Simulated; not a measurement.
The calculation used DFT PBE, scalar-relativistic, plane waves, PAW. All cells share a 420 eV cutoff and Γ-centred k meshes spaced at most about 0.3 Å⁻¹ (about 0.25 or finer for metals, 2π included). No spin polarisation in the final relaxations.

Temperature and zero-point effects are left out. All come from trial cells, and lower structures may exist.

**Question.** Which of these relaxed structures of CaCu3C2 is the lowest in energy?
1.

```cif
data_structure
_symmetry_space_group_name_H-M 'P4mm'
_symmetry_Int_Tables_number 99
_cell_length_a 2.9290
_cell_length_b 2.9290
_cell_length_c 8.6631
_cell_angle_alpha 90.000
_cell_angle_beta 90.000
_cell_angle_gamma 90.000
_cell_volume 74.32
loop_
_atom_site_label
_atom_site_type_symbol
_atom_site_symmetry_multiplicity
_atom_site_Wyckoff_symbol
_atom_site_fract_x
_atom_site_fract_y
_atom_site_fract_z
_atom_site_occupancy
Ca1 Ca 1 b 0.50000 0.50000 0.15096 1
Cu1 Cu 1 a 0.00000 0.00000 0.69115 1
Cu2 Cu 1 a 0.00000 0.00000 0.41476 1
Cu3 Cu 1 b 0.50000 0.50000 0.85363 1
C1 C 1 a 0.00000 0.00000 0.93457 1
C2 C 1 b 0.50000 0.50000 0.45494 1
```

2.

```cif
data_structure
_symmetry_space_group_name_H-M 'P4/mmm'
_symmetry_Int_Tables_number 123
_cell_length_a 2.8701
_cell_length_b 2.8701
_cell_length_c 9.2761
_cell_angle_alpha 90.000
_cell_angle_beta 90.000
_cell_angle_gamma 90.000
_cell_volume 76.41
loop_
_atom_site_label
_atom_site_type_symbol
_atom_site_symmetry_multiplicity
_atom_site_Wyckoff_symbol
_atom_site_fract_x
_atom_site_fract_y
_atom_site_fract_z
_atom_site_occupancy
Ca1 Ca 1 d 0.50000 0.50000 0.50000 1
Cu1 Cu 1 a 0.00000 0.00000 0.00000 1
Cu2 Cu 2 g 0.00000 0.00000 0.74444 1
C1 C 2 h 0.50000 0.50000 0.79722 1
```

3.

```cif
data_structure
_symmetry_space_group_name_H-M 'P6/mmm'
_symmetry_Int_Tables_number 191
_cell_length_a 5.1780
_cell_length_b 5.1780
_cell_length_c 3.0465
_cell_angle_alpha 90.000
_cell_angle_beta 90.000
_cell_angle_gamma 120.000
_cell_volume 70.74
loop_
_atom_site_label
_atom_site_type_symbol
_atom_site_symmetry_multiplicity
_atom_site_Wyckoff_symbol
_atom_site_fract_x
_atom_site_fract_y
_atom_site_fract_z
_atom_site_occupancy
Ca1 Ca 1 a 0.00000 0.00000 0.00000 1
Cu1 Cu 3 g 0.00000 0.50000 0.50000 1
C1 C 2 c 0.33333 0.66667 0.00000 1
```

4.

```cif
data_structure
_symmetry_space_group_name_H-M 'I4/mmm'
_symmetry_Int_Tables_number 139
_cell_length_a 5.3182
_cell_length_b 5.3182
_cell_length_c 7.0961
_cell_angle_alpha 90.000
_cell_angle_beta 90.000
_cell_angle_gamma 90.000
_cell_volume 200.70
loop_
_atom_site_label
_atom_site_type_symbol
_atom_site_symmetry_multiplicity
_atom_site_Wyckoff_symbol
_atom_site_fract_x
_atom_site_fract_y
_atom_site_fract_z
_atom_site_occupancy
Ca1 Ca 2 a 0.00000 0.00000 0.00000 1
Cu1 Cu 4 c 0.00000 0.50000 0.00000 1
Cu2 Cu 2 b 0.00000 0.00000 0.50000 1
C1 C 4 d 0.00000 0.50000 0.25000 1
```

**Answer.** 3. It has space group P6/mmm (No. 191); the next, 1, with space group P4mm (No. 99), lies 0.33 eV/atom higher. Counting C atoms around Ca and Cu (those within 1.25 times the shortest such distance or 1.15 times the sum of covalent radii; the shortest distance is added where it is long for a bond; a slash parts the counts of unlike sites), the lowest has Ca 6 from 3.0 Å, Cu 4 and the next has Ca 5, Cu 1/4. Even the lowest lies +0.73 eV/atom against the elements.

A magnetic state wasn't ruled out in cells without spin, among them P6/mmm, P4mm, I4/mmm, P4/mmm. Cells relaxed within their symmetry can be saddle points. Some candidate types were left out of the draw beforehand, so a known form may be missing.

Time and hardware: 4 of the runs behind this (PBE cell relaxation; inputs of 6 atoms) took 1.8 to 3.7 min of wall time each, on one thread of Arm Neoverse V1. Launch command: `dft run input.yaml --threads 1 --pin off --max-ram 2560MiB --backend cpu --events-out ev --progress --plain --runs-dir out`. The hosts were shared, so the times are rough. The program was a development build.
